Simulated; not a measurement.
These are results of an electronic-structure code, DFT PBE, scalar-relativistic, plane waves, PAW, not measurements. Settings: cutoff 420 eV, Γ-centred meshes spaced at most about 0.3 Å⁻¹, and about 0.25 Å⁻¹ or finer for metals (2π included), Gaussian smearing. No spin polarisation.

Each guess is relaxed in cell and atoms at zero pressure, on a coarse mesh first where it starts far from rest and then on a converged one. The steps can't lower the symmetry of the start, but it can rise. Energies are static (0 K, no zero-point motion).

Two unrelaxed guesses for MgCdS₄:

A.

```
Mg Cd S
1.0
     5.96426    0.00000    0.00000
     0.00000    5.96426    0.00000
     0.00000    0.00000    4.36681
Mg Cd S
1 1 4
Direct
  0.00000 0.00000 0.50000
  0.50000 0.50000 0.50000
  0.65969 0.00000 0.00000
  0.34031 0.00000 0.00000
  0.00000 0.34031 0.00000
  0.00000 0.65969 0.00000
```

B.

```
Mg Cd S
1.0
     4.11803    0.00000    0.00000
     0.00000    4.11803    0.00000
     0.00000    0.00000    7.23771
Mg Cd S
1 1 4
Direct
  0.50000 0.50000 0.50000
  0.00000 0.00000 0.00000
  0.50000 0.00000 0.00000
  0.00000 0.50000 0.00000
  0.00000 0.00000 0.27370
  0.00000 0.00000 0.72630
```

Task: Where do they end, and which end is lower?

Result: A ends lower, by 0.54 eV/atom. A: P4/mmm at 25.9 Å³/atom → P4/mmm at 23.2 Å³/atom; B: P4/mmm at 20.5 Å³/atom → P4/mmm at 34.5 Å³/atom. Counting S atoms around Cd and Mg (those within 1.25 times the shortest such distance or 1.15 times the sum of covalent radii, 1.27 where that leaves under three; the shortest distance is added where it exceeds 1.18 times the sum of covalent radii), the end of A has Mg 8, Cd 16 from 3.7 Å and the end of B has Mg 8 from 3.5 Å, Cd 4. The end of A and the end of B both hold S–S pairs. End of A. Conventional cell: a = 6.018 Å, c = 3.838 Å. Around Mg lie 8 S at 2.75 Å, 2 Mg at 3.84 Å and 4 Cd at 4.26 Å; Cd has 16 S at 3.72 Å, 2 Cd at 3.84 Å and 4 Mg at 4.26 Å; around S lie 1 S at 2.09 Å, 2 Mg at 2.75 Å, 2 S at 2.78 Å and 4 Cd at 3.72 Å. End of B. Conventional cell: a = 4.650 Å, c = 9.578 Å. Mg has 8 S at 3.45 Å (long against the sum of covalent radii); around Cd lie 4 S at 2.33 Å; S on a site of symmetry mmm is surrounded by 2 Cd at 2.33 Å; 1 more site not described.

Ends held by symmetry can be saddle points. Neither end is the lowest form computed: that has space group P4/mmm (No. 123) and lies 201 meV/atom below the better end. Even the lowest of the cells shown lies +0.03 eV/atom against the elements. No dispersion correction is applied, so the spacing and binding between layers, chains or molecules are poorly described (P4/mmm at 34.5 Å³/atom), and this can change margins and order among such cells. Some candidate types were left out of the draw beforehand, so a known form may be missing.
